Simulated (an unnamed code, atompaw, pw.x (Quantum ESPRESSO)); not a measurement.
V (Z = 23): does the PAW (atompaw) potential hold in the solid?

- Element: vanadium (V)
- Generator: atompaw 4.2.0.5
- Type: PAW
- Functional: PBE
- Relativity: scalar-relativistic
- Frozen core: [Ne]
- Valence charge: 13
- Reference configuration: 3s2 3p6 3d3.5 4s1.5 4p0
- Partial waves: 3s (bound): rc 1.55 bohr; 4s (bound): rc 1.45 bohr; 3p (bound): rc 1.40 bohr; 4p (bound, empty): rc 1.55 bohr; 3d (bound): rc 2.50 bohr; 3d channel at 2.45 Ry: rc 2.50 bohr
- Local potential: bessel scheme, radius 1.70 bohr
- Core correction: smooth core density matched at 1.85 bohr
- Augmentation charge: gaussian compensation charge, radius 2.05 bohr; PAW radius 2.50 bohr; waves and projectors: custom rrkj gramschmidtortho

Crystal test: sc V in pw.x 7.5, no spin, 13³ k-points, Fermi–Dirac smearing 0.01 Ry, cutoffs 85/850 Ry. The reference is all-electron LAPW (unnamed code) with the same functional, mesh and smearing; V0 and B0 come from Birch–Murnaghan fits to the pressures at five volumes. Errors are pseudo minus all-electron; Δ is the rms difference of the E(V) curves that follow from these fits, minima aligned, over ±6 % about the mean V0. Mesh and smearing are coarse, so the numbers serve the comparison and aren't converged zero-temperature values; the lattice is a test structure that the element need not adopt.

| V (Å³/atom) | P all-electron (GPa) | P pseudo (GPa) |
| --- | --- | --- |
| 13.854 | 8.87 | 10.22 |
| 14.218 | 4.70 | 5.89 |
| 14.583 | 1.01 | 2.10 |
| 14.948 | -2.25 | -1.29 |
| 15.312 | -5.14 | -4.33 |

All-electron: a0 = 2.449 Å (V0 = 14.69 Å³/atom), B0 = 134.7 GPa.

Pseudopotential: mean pressure error (GPa): +1.08; a0 (Å): 2.455; a0 error (%): +0.25; B0 error (%): +1.0; Δ (meV/atom): 3.3. The largest radius (2.50 bohr) exceeds half the bond length (2.31 bohr), so the spheres overlap, which is one possible source of error among others.

At the middle volume, how do free energy and pressure move when the wave cutoff is lowered (ecutrho held at 850 Ry)?

| cutoff (Ry) | shift of F (meV/atom) | shift of P (GPa) |
| --- | --- | --- |
| 38 | +309.9 | -17.71 |
| 51 | +59.0 | -0.83 |
| 68 | +12.8 | -0.92 |

The 8 pw.x runs together took about 8.1 min on one core of a shared server CPU.
